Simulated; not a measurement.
# InP: levels at named points, part 2 of 3

Aim: the gap, band edges and levels at named points of InP.

DFT PBEsol, scalar-relativistic, plane waves, PAW. Earlier steps stand in the parts before. Steps at another level of theory say so in their titles or inputs.

## Step 4: Relaxation repeated

The input, input.yaml:

```yaml
crystal:
  lattice:
    - [0.0, 2.9390910341, 2.9390910341]
    - [2.9390910341, 0.0, 2.9390910341]
    - [2.9390910341, 2.9390910341, 0.0]
  atoms:
    - { symbol: In, position: [0.0, 0.0, 0.0] }
    - { symbol: P, position: [0.25, 0.25, 0.25] }
basis:
  ecutwfc: 420
kpoints:
  mp_grid: { grid: [10, 10, 10] }
hamiltonian:
  xc: pbesol
scf:
  occupations: { method: gaussian, width: 0.02 }
output:
  forces: true
  stress: true
  eigenvalues: true
  write_density: true
  write_potential: true
  elf: true
  volumetric_format: npy
relax:
  adjacent_minimum: "off"
  f_tol: 0.005
  max_steps: 80
  cell: { stress_tol: 0.05 }
```

Command:

```sh
$ dft run input.yaml --threads 2 --pin off --max-ram 5120MiB --backend cpu --events-out ev --progress --plain --runs-dir out
```

Log, shortened:

```text
Warning: RAYON_NUM_THREADS=2 ignored (pool sized by the plan → 2); use --threads N
[...]
Pseudopotentials: kind: paw
Pseudopotential: In, paw, valence charge 13, recommended cutoff 420 eV (normal), In.paw
Pseudopotential: P, paw, valence charge 5, recommended cutoff 420 eV (normal), P.paw
Functional definition: PBEsol
[...]
Crystal: 2 atoms, lattice volume = 50.777 Å³
[...]
--- Relaxed structure (1 steps of the walk, 1 accepted, 1 SCFs on fresh bases) ---
  F+E_penalty+E_count = -6265.86698930 eV   max|allowed force component| = 2.405e-16 eV/Å   (the final SCF, on the basis selected at the relaxed cell)
  cell:  # Å, volume = 50.7772 Å³
    - [0.0, 2.9390910341, 2.9390910341]
    - [2.9390910341, 0.0, 2.9390910341]
    - [2.9390910341, 2.9390910341, 0.0]
  atoms:
    - { symbol: In, position: [0.0, 0.0, 0.0] }
    - { symbol: P, position: [0.25, 0.25, 0.25] }
```

It took 6.7 s on 2 threads of AMD EPYC 7R43 (Zen 3), shared host; peak memory 0.41 GiB.

Step by step:

| step | E - E(step 1) (eV/cell) | largest force component (eV/Å) | pressure (GPa) | volume (Å³) |
| --- | --- | --- | --- | --- |
| 1 | 0.0000 | 0.0000 | 0.01 | 50.78 |
| 2 | 0.0000 | 0.0000 | 0.01 | 50.78 |

Step 1 is the start. Step 2 repeats the geometry before it on a plane-wave basis chosen anew for that cell, so its energy need not be comparable with the rows above.

Lengths and angles in the start's conventional setting:

|  | before | after | change |
| --- | --- | --- | --- |
| a (Å) | 5.878 | 5.878 | 0.0 % |
| b (Å) | 5.878 | 5.878 | 0.0 % |
| c (Å) | 5.878 | 5.878 | 0.0 % |
| volume (Å³/atom) | 25.39 | 25.39 | 0.0 % |
| shortest distance (Å) | 2.545 | 2.545 | 0.0 % |
| space group (0.01 Å) | F-43m | F-43m | same |

Forces and stress were held to the start's 24 operations: a distortion of lower symmetry was not tested.

The maps below are laid out on this run's own conventional cell (a, b, c = 5.878, 5.878, 5.878 Å).

Density in a lattice plane of the grid's cell (edges 5.88 and 5.88 Å, at 0.000 of the third edge), which holds In.

Ten even steps from ' ' (0.01 e/Å³) to '@' (13.05 e/Å³):
```
**++::..                                  ..::++
::::..                                      ..::
                                                
                                                
                                                
                                                
                                                
                    ..::::::..                  
                  ..::++**++::..                
                  ..==##@@##==..                
                  ..::++**++::..                
                    ..::::::..                  
                                                
                                                
                                                
                                                
                                                
::::..                                      ..::
**++::..                                  ..::++
@@##==..                                  ..==##
```
Columns run along the first of these edges and rows up along the second, over one cell in 24 and 20 even steps from the bottom left corner. Atoms in the plane (fractional): In at (0.00, 0.00), In at (0.50, 0.50).

ELF in the same plane.

Values, 12 rows by 12 columns:
```
0.07 0.19 0.22 0.26 0.13 0.04 0.02 0.04 0.13 0.26 0.22 0.19
0.24 0.22 0.34 0.43 0.30 0.13 0.07 0.13 0.30 0.43 0.34 0.22
0.19 0.26 0.43 0.50 0.43 0.26 0.19 0.26 0.43 0.50 0.43 0.26
0.07 0.13 0.30 0.43 0.34 0.22 0.24 0.22 0.34 0.43 0.30 0.13
0.02 0.04 0.13 0.26 0.22 0.19 0.07 0.19 0.22 0.26 0.13 0.04
0.01 0.02 0.07 0.19 0.24 0.07 0.00 0.07 0.24 0.19 0.07 0.02
0.02 0.04 0.13 0.26 0.22 0.19 0.07 0.19 0.22 0.26 0.13 0.04
0.07 0.13 0.30 0.43 0.34 0.22 0.24 0.22 0.34 0.43 0.30 0.13
0.19 0.26 0.43 0.50 0.43 0.26 0.19 0.26 0.43 0.50 0.43 0.26
0.24 0.22 0.34 0.43 0.30 0.13 0.07 0.13 0.30 0.43 0.34 0.22
0.07 0.19 0.22 0.26 0.13 0.04 0.02 0.04 0.13 0.26 0.22 0.19
0.00 0.07 0.24 0.19 0.07 0.02 0.01 0.02 0.07 0.19 0.24 0.07
```
Columns run along the first of these edges and rows up along the second, over one cell in 12 and 12 even steps from the bottom left corner. Atoms in the plane (fractional): In at (0.00, 0.00), In at (0.50, 0.50).

Both are smooth fields of the valence electrons: close to the nuclei they are not physical.

The highest ELF values outside the cores: 0.89 on the P–In line, 0.8 Å from P.

## Step 5: Band edges over the whole zone

input.yaml, as its differences from that of step 4:

```diff
@@ -12,2 +12,3 @@
   mp_grid: { grid: [10, 10, 10] }
+  band_path: { path: [VBM, CBM], npoints: 2 }
 hamiltonian:
@@ -20,10 +21 @@
   eigenvalues: true
-  write_density: true
-  write_potential: true
-  elf: true
-  volumetric_format: npy
-relax:
-  adjacent_minimum: "off"
-  f_tol: 0.005
-  max_steps: 80
-  cell: { stress_tol: 0.05 }
```

Command:

```sh
$ dft run input.yaml --threads 2 --pin off --max-ram 5120MiB --backend cpu --events-out ev --progress --plain --runs-dir out
```

Log, shortened:

```text
Warning: RAYON_NUM_THREADS=2 ignored (pool sized by the plan → 2); use --threads N
[...]
Pseudopotentials: kind: paw
Pseudopotential: In, paw, valence charge 13, recommended cutoff 420 eV (normal), In.paw
Pseudopotential: P, paw, valence charge 5, recommended cutoff 420 eV (normal), P.paw
Functional definition: PBEsol
[...]
Crystal: 2 atoms, lattice volume = 50.777 Å³
[...]
  atom   1  In     0.00000000    -0.00000000     0.00000000
  atom   2  P     -0.00000000     0.00000000    -0.00000000
[...]
--- Stress (GPa, compression-positive) ---
        0.006656       0.000000      -0.000000
        0.000000       0.006656       0.000000
       -0.000000       0.000000       0.006656
  P = ⅓ Tr σ = 0.0067 GPa (0.067 kbar)
--- Band table (eV; the first three rows and the last of 47) ---
  k-point 0: bands = ["-7.3589", "-7.3589", "-7.3589", "-7.2078", "-7.2078", "-4.7035", "6.7816", "6.7816", "6.7816", "7.3513", "10.7941", "10.7941", "10.7941"]
[...]
```

Wall time 4.6 s (2 threads of AMD EPYC 7R43 (Zen 3), shared host); peak memory 0.36 GiB.

## Step 6: Levels with PBEsol on the hybrid's mesh

input.yaml, as its differences from that of step 5:

```diff
@@ -11,4 +11,12 @@
 kpoints:
-  mp_grid: { grid: [10, 10, 10] }
-  band_path: { path: [VBM, CBM], npoints: 2 }
+  mp_grid: { grid: [6, 6, 6] }
+  band_path:
+    path:
+      - [0.0, 0.0, 0.0]
+      - [-0.5, -0.5, 0.0]
+      - [-0.375, -0.375, 0.25]
+      - [-0.375, 0.0, 0.375]
+      - [0.0, 0.0, 0.5]
+      - [-0.5, -0.25, 0.25]
+    npoints: 1
 hamiltonian:
@@ -17,2 +25,3 @@
   occupations: { method: gaussian, width: 0.02 }
+  n_extra_bands: 4
 output:
```

Command:

```sh
$ dft run input.yaml --threads 2 --pin off --max-ram 5120MiB --backend cpu --events-out ev --progress --plain --runs-dir out
```

Log:

```text
Warning: RAYON_NUM_THREADS=2 ignored (pool sized by the plan → 2); use --threads N
scf.n_extra_bands = 4 over 9 filled bands (N_el = 18.0): the run solves 13 bands
Engine: dft, x86_64-unknown-linux-gnu
Pseudopotentials: kind: paw
Pseudopotential: In, paw, valence charge 13, recommended cutoff 420 eV (normal), In.paw
Pseudopotential: P, paw, valence charge 5, recommended cutoff 420 eV (normal), P.paw
Functional definition: PBEsol
  exchange = pbesol_x
  correlation = pbesol_c
Crystal: 2 atoms, lattice volume = 50.777 Å³
Basis set: ecut = 420 eV, 965 PW (Γ), exchange–correlation on 60×60×60 points (8 copies of the dense FFT grid, shifted against one another)
Bands: 13, of which v1, the nominal top of the filled ones, is band 9 counted from 1 (8 counted from 0)
Symmetry: 24 space group operations
Space group: F-43m (ITA 216), of the structure as read, at distance tolerance 3.7e-5 Å
k-points: 16 of 216 (time reversal used)
Non-local potential: In, projectors of the file, l = 0: 2, l = 1: 2, l = 2: 2, l = 3: 2
Non-local potential: P, projectors of the file, l = 0: 2, l = 1: 2, l = 2: 2
PAW form: soft (Blöchl's): semilocal exchange-correlation on the pseudo side does not see the compensation charge
PAW frozen core: In, regenerated for the run's functional, and the local potential with it (the file was generated under x = pbe(κ = 0.804, μ = 0.2195149727645171), c = pbe(β = 0.06672455060314922))
PAW frozen core: P, regenerated for the run's functional, and the local potential with it (the file was generated under x = pbe(κ = 0.804, μ = 0.2195149727645171), c = pbe(β = 0.06672455060314922))
PAW one-centre angular grid: In, 590 points (default); XC on 64 Gauss nodes
PAW one-centre angular grid: P, 110 points (default); XC on 64 Gauss nodes
Initial density: superposition of atomic densities (neutral atoms: chi_scale 0, normalization atom), corrected by the library's trained network
Initial wavefunctions: pseudopotential atomic-orbital guess
Functional: x = pbesol(κ = 0.804, μ = 0.12345679012345678), c = pbesol(β = 0.046)
SCF iter   1: F=—  HF=-6265.862389 eV  |F-HF|=—  |Δ(HF+E_count)|=         —  Δρ=5.10e-3  dr2=2.36e-2  ethr=1.77e-3  ⟨swp⟩=6.8  Hψ=1435  notcnv=0
preconditioner: auto → none  [insulator: Δε(μ)=0.525 eV  Ē_g=14.595 eV  σ=0.020 eV  W_gap=1.00  n_scr=14 (ndim 8)  ℏωp=22.1 eV  f_vac=0.021  D(μ)=0.00/eV (n_scr^D=0)  ε∞_Penn≈3.3]
SCF iter   2: F=—  HF=-6265.853677 eV  |F-HF|=—  |Δ(HF+E_count)|=   8.71e-3  Δρ=1.75e-3  dr2=1.43e-3  ethr=1.31e-4  ⟨swp⟩=3.2  Hψ=497  notcnv=0
SCF iter   3: F=—  HF=-6265.853301 eV  |F-HF|=—  |Δ(HF+E_count)|=   3.76e-4  Δρ=4.81e-4  dr2=1.42e-4  ethr=7.93e-6  ⟨swp⟩=2.1  Hψ=417  notcnv=0
SCF iter   4: F=—  HF=-6265.853315 eV  |F-HF|=—  |Δ(HF+E_count)|=   1.46e-5  Δρ=2.25e-4  dr2=2.60e-5  ethr=7.86e-7  ⟨swp⟩=2.1  Hψ=243  notcnv=0
SCF iter   5: F=—  HF=-6265.853331 eV  |F-HF|=—  |Δ(HF+E_count)|=   1.57e-5  Δρ=4.21e-5  dr2=1.32e-6  ethr=1.44e-7  ⟨swp⟩=2.2  Hψ=251  notcnv=0
SCF iter   6: F=-6265.853331 eV  HF=-6265.853331 eV  |F-HF|=3.12e-9  |Δ(HF+E_count)|=   2.06e-7  Δρ=3.77e-6  dr2=6.41e-9  ethr=5.56e-10  ⟨swp⟩=4.9  Hψ=1117  notcnv=0
SCF 1 converged in 6 iterations: F = -6265.853331 eV  dr2 = 6.41e-9
NSCF: frozen V_eff on 6 k-points
SCF converged after 6 iterations
Free energy (F): -6265.853331 eV
Harris-Foulkes:  -6265.853331 eV  (|F-HF|=3.12e-9)
Internal energy: -6265.853331 eV  (E = F + TS)
E sigma→0 (E₀):  -6265.853331 eV
Fermi energy:    7.073201 eV
--- Per-component energies (eV) ---
  E_band       = -55.481839
  E_kinetic    = 313.424807
  E_local      = -1404.403479  (includes V_loc(G=0)·N_el)
  E_nonlocal   = 402.773251
  E_hartree    = 552.321519
  E_xc         = -274.036644
  E_vxc        = -160.070707  (∫ρ·V_xc dr)
  E_paw        = -4639.074685  (= ΣΔE_a)
  E_vpaw       = -311.848071  (= ΣTr[D̂ρ^β])
  E_aug_tail   = 0.000029  (compensation charges beyond the density's cutoff)
  E_ewald      = -1217.140127
  E_core_change = 0.281999  (= ΣΔE_core)
  E_smearing   = -0.000000  (= −TS)
  E_closure    = 0.000000  (closes the sum)
  Σ components = -6265.853331   (vs F -6265.853331, Δ=0.00e0)
--- Forces (eV/Å), atoms counted from 1 ---
  atom   1  In     0.00000000    -0.00000000    -0.00000000
  atom   2  P     -0.00000000     0.00000000     0.00000000
  max |Σ_I F_I| component: 1.11e-16 eV/Å
--- Stress (GPa, compression-positive) ---
       -0.002138      -0.000000      -0.000000
        0.000000      -0.002138       0.000000
       -0.000000       0.000000      -0.002138
  P = ⅓ Tr σ = -0.0021 GPa (-0.021 kbar)
--- Band table (eV; the first three rows and the last of 16) ---
  k-point 0: bands = ["-7.3604", "-7.3604", "-7.3604", "-7.2097", "-7.2097", "-4.6967", "6.7895", "6.7895", "6.7895", "7.3561", "10.7962", "10.7962", "10.7962"]
  k-point 1: bands = ["-7.3917", "-7.3481", "-7.3481", "-7.2093", "-7.2093", "-4.3851", "4.5727", "6.4837", "6.4837", "8.4782", "11.1763", "11.2355", "11.2355"]
  k-point 2: bands = ["-7.4497", "-7.3286", "-7.3286", "-7.2031", "-7.2031", "-3.5795", "2.1999", "6.0116", "6.0116", "8.3246", "11.5734", "11.5734", "12.9209"]
  k-point 15: bands = ["-7.5184", "-7.2894", "-7.2653", "-7.2382", "-7.1883", "-2.2635", "1.1208", "3.9719", "3.9933", "9.9629", "10.3220", "13.4640", "13.7362"]
```

Run time: 1.5 s. Hardware: 2 threads of AMD EPYC 7R43 (Zen 3), shared host; peak memory 0.35 GiB.

Levels at named points, in eV from the top of the last band filled by count:

| point | band 7 | band 8 | band 9 | band 10 | band 11 | band 12 |
| --- | --- | --- | --- | --- | --- | --- |
| Γ | 0.00 | 0.00 | 0.00 | 0.57 | 4.01 | 4.01 |
| X | -5.78 | -2.32 | -2.32 | 1.64 | 2.16 | 9.03 |
| U | -5.63 | -3.32 | -1.94 | 2.25 | 4.30 | 7.39 |
| K | -5.63 | -3.32 | -1.94 | 2.25 | 4.30 | 7.39 |
| L | -5.75 | -0.97 | -0.97 | 1.38 | 4.72 | 4.72 |
| W | -5.63 | -2.97 | -2.93 | 4.19 | 4.30 | 5.44 |

[end of part 2 of 3]
